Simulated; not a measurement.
**Cs started on a Pb site next to Pb started in the widest void in cubic perovskite CsPbBr3, 41 atoms, charge +1**

All numbers come from an electronic-structure code (PAW, plane waves, no spin–orbit coupling) at the single k point (¼, ¼, ¼) without its symmetry partners. The atoms were relaxed with PBEsol in a fixed cell; other functionals are single points on those atoms unless said otherwise. The valence top and gap of the host come from its small cell on a dense mesh, with the band extrema sought between the mesh points, lined up by the mean potential, PBEsol gap 1.44 eV, HSE06 gap 2.14 eV, r²SCAN gap 1.91 eV. The charge correction uses an assumed dielectric constant of 20.

Cell: a = 11.763 Å, b = 11.763 Å, c = 11.763 Å, α = 90.00°, β = 90.00°, γ = 90.00°.

Nearest atoms after relaxation, from the placed atom (for vacancies from the middle of the vacant sites): Br at 3.33 Å, Br at 3.33 Å, Br at 3.37 Å, Br at 3.47 Å, Br at 3.50 Å, Br at 3.59 Å.

Chemical potentials μ are those of reference phases of the elements at zero temperature by the same functional (the usual solids, diamond for C, grey Sn, and the molecules H2, N2, O2, F2, Cl2, Br2 and S8).

```csv
functional,E(defect) − E(host) − Σ nμ + q·E_VBM (eV),monopole (eV),alignment (eV),formation energy at E_F = VBM (eV),moment (μB),"wall time, shared host"
PBEsol,-2.55,0.09,0.06,-2.40,0 (no spin),36 s on NVIDIA H100 (relaxation)
HSE06,-2.41,0.09,0.06,-2.26,0 (no spin),41 s on NVIDIA H100
r²SCAN,-2.51,0.09,0.06,-2.36,0 (no spin),13 s on NVIDIA H100
```

Question: How does the monopole term follow by hand for this cubic cell?

Answer: q²·α·e²/(4πε₀)/(2εL) with the Madelung constant α = 2.837 and e²/4πε₀ = 14.40 eV·Å: 1 × 2.837 × 14.40 / (2 × 20 × 11.763) = 0.09 eV.

All elements are taken at their own reference at once; growth conditions shift these energies, within the limits that competing phases set.

The ideal cubic host may itself distort, and that gain is in these energies.

One k point and a cell of this size can leave errors of several tenths of an eV in such numbers.
